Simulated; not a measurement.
A relaxation of cell and atoms of In3Sb2N, ordered on the zincblende lattice (I-4m2) with 6 atoms a cell with a plane-wave code, at the level r2SCAN. The starting cell comes from a relaxation with PBE.

Input (YAML):
```yaml
crystal:
  lattice:
    - [-2.1420807301, 2.1420807301, 9.2559069806]
    - [2.1420807301, -2.1420807301, 9.2559069806]
    - [2.1420807301, 2.1420807301, -9.2559069806]
  atoms:
    - { symbol: "N", position: [0.0, 0.0, 0.0] }
    - { symbol: In, position: [0.5523180963, 0.0523180963, 0.5] }
    - { symbol: Sb, position: [0.6526837116, 0.6526837116, 0.0] }
    - { symbol: In, position: [0.25, 0.75, 0.5] }
    - { symbol: Sb, position: [0.3473162884, 0.3473162884, 0.0] }
    - { symbol: In, position: [0.9476819037, 0.4476819037, 0.5] }
kpoints:
  mp_grid: { grid: [8, 8, 8] }
hamiltonian:
  xc: r2scan
scf:
  occupations: { method: fermi_dirac, width: 0.02 }
relax:
  f_tol: 0.005
  cell: {}
output:
  write_density: true
  write_potential: true
  elf: true
  volumetric_format: npy
```

Command: `dft run input.yaml --threads 4 --pin off --max-ram 6451MiB --backend cpu --events-out ev --progress --plain --runs-dir out`. It took 2.3 min on 4 threads of Arm Neoverse V2, on a shared host; peak host memory 1.1 GiB.

Problem. Predict the output.

Solution. Output, abridged:
```
Functional definition: r2SCAN
Crystal: 6 atoms, lattice volume = 169.883 Å³
Basis set: ecut = 500 eV, 4289 PW (Γ), FFT grids on a1−a2, a2, a1+a3
Bands: 45, of which v1, the nominal top of the filled ones, is band 37 counted from 1 (36 counted from 0)
Symmetry: 8 space group operations
Space group: I-4m2 (ITA 119)
k-points: 59 of 512 (time reversal used)
relax step 1: F+E_penalty+E_count = -30217.84917821 eV  max|allowed force component| = 1.355e-1 eV/Å  Δτ_max = 0.0000 Å  P = -1.967 GPa  Ω = 169.883 Å³
relax step 2: F+E_penalty+E_count = -30217.86052282 eV  max|allowed force component| = 3.061e-1 eV/Å  Δτ_max = 0.0353 Å  P = +2.009 GPa  Ω = 159.199 Å³
relax step 3: F+E_penalty+E_count = -30217.89700188 eV  max|allowed force component| = 4.672e-2 eV/Å  Δτ_max = 0.0381 Å  P = -0.100 GPa  Ω = 164.071 Å³
relax step 4: F+E_penalty+E_count = -30217.89772319 eV  max|allowed force component| = 9.043e-3 eV/Å  Δτ_max = 0.0042 Å  P = -0.011 GPa  Ω = 163.844 Å³
relax step 5: F+E_penalty+E_count = -30217.89776061 eV  max|allowed force component| = 5.463e-4 eV/Å  Δτ_max = 0.0012 Å  P = +0.002 GPa  Ω = 163.800 Å³
relax step 6: F+E_penalty+E_count = -30217.89728157 eV  max|allowed force component| = 5.656e-4 eV/Å  Δτ_max = 0.0000 Å  P = -0.001 GPa  Ω = 163.800 Å³  (SCF on a basis re-selected at this cell)
SCF converged after 5 iterations
Free energy (F): -30217.897282 eV
Internal energy: -30217.895754 eV  (E = F + TS)
E sigma→0 (E₀):  -30217.896518 eV
Entropy (-TS):   -0.001528 eV (-0.255 meV/atom)
Fermi energy:    8.050320 eV
--- Stress (GPa, compression-positive) ---
        0.000402       0.000000       0.000000
        0.000000       0.000402       0.000000
        0.000000       0.000000      -0.003866
  P = ⅓ Tr σ = -0.0010 GPa (-0.010 kbar)
--- Relaxed structure (5 steps of the walk, 5 accepted, 1 SCFs on fresh bases) ---
  F+E_penalty+E_count = -30217.89728157 eV   max|allowed force component| = 5.656e-4 eV/Å
  cell:  # Å, volume = 163.7997 Å³
    - [-2.136816, 2.136816, 8.968484]
    - [2.136816, -2.136816, 8.968484]
    - [2.136816, 2.136816, -8.968484]
  atoms:
    - { symbol: N, position: [0.000000, 0.000000, 0.000000] }
    - { symbol: In, position: [0.552386, 0.052386, 0.500000] }
    - { symbol: Sb, position: [0.652029, 0.652029, 0.000000] }
    - { symbol: In, position: [0.250000, 0.750000, 0.500000] }
    - { symbol: Sb, position: [0.347971, 0.347971, 0.000000] }
    - { symbol: In, position: [0.947614, 0.447614, 0.500000] }
```
Iteration counts and the last digits belong to this one run.

Planar averages along the third cell vector, from rho_z.tsv and v_z.tsv (valence density with its augmentation; electrostatic potential energy of an electron, of which only differences have a meaning):
```csv
z (Å),ρ (e/Å³),v_es (eV)
0.00,0.683,5.21
0.30,0.659,5.24
0.59,0.593,5.34
0.89,0.503,5.49
1.18,0.412,5.65
1.48,0.336,5.79
1.77,0.283,5.82
2.07,0.256,5.69
2.37,0.253,5.43
2.66,0.274,5.07
2.96,0.317,4.70
3.25,0.381,4.33
3.55,0.458,3.97
3.84,0.540,3.66
4.14,0.614,3.42
4.44,0.666,3.28
4.73,0.685,3.23
5.03,0.666,3.28
5.32,0.614,3.42
5.62,0.540,3.66
5.91,0.458,3.97
6.21,0.381,4.33
6.51,0.317,4.70
6.80,0.274,5.07
7.10,0.253,5.43
7.39,0.256,5.69
7.69,0.283,5.82
7.99,0.336,5.79
8.28,0.412,5.65
8.58,0.503,5.49
8.87,0.593,5.34
9.17,0.659,5.24
```

In 5 steps the volume changed by -3.6 %; between the first SCF and the last, each on a basis chosen for its cell, the energy fell by 8.0 meV an atom. At the end: space group I-4m2 (No. 119), tetragonal; conventional cell a = 4.274 Å, c = 17.937 Å, 27.30 Å³ an atom. N is surrounded by 4 In at 2.33 Å; In is surrounded by 2 N at 2.33 Å and 2 Sb at 2.79 Å; Sb is surrounded by 4 In at 2.77–2.79 Å; In is surrounded by 4 Sb at 2.77 Å.

Values at 0 K without nuclear motion; spin polarisation is off, and the phase may be a hypothetical one.

Where bands overlap, v1 and c1 are numbered by the electron count and aren't everywhere filled or empty.

Overlapping bands make a metal at that level, for which these meshes are coarse; small forces, stresses and energy differences are uncertain. A small overlap in a semilocal functional can be an artefact that a hybrid or GW lifts.
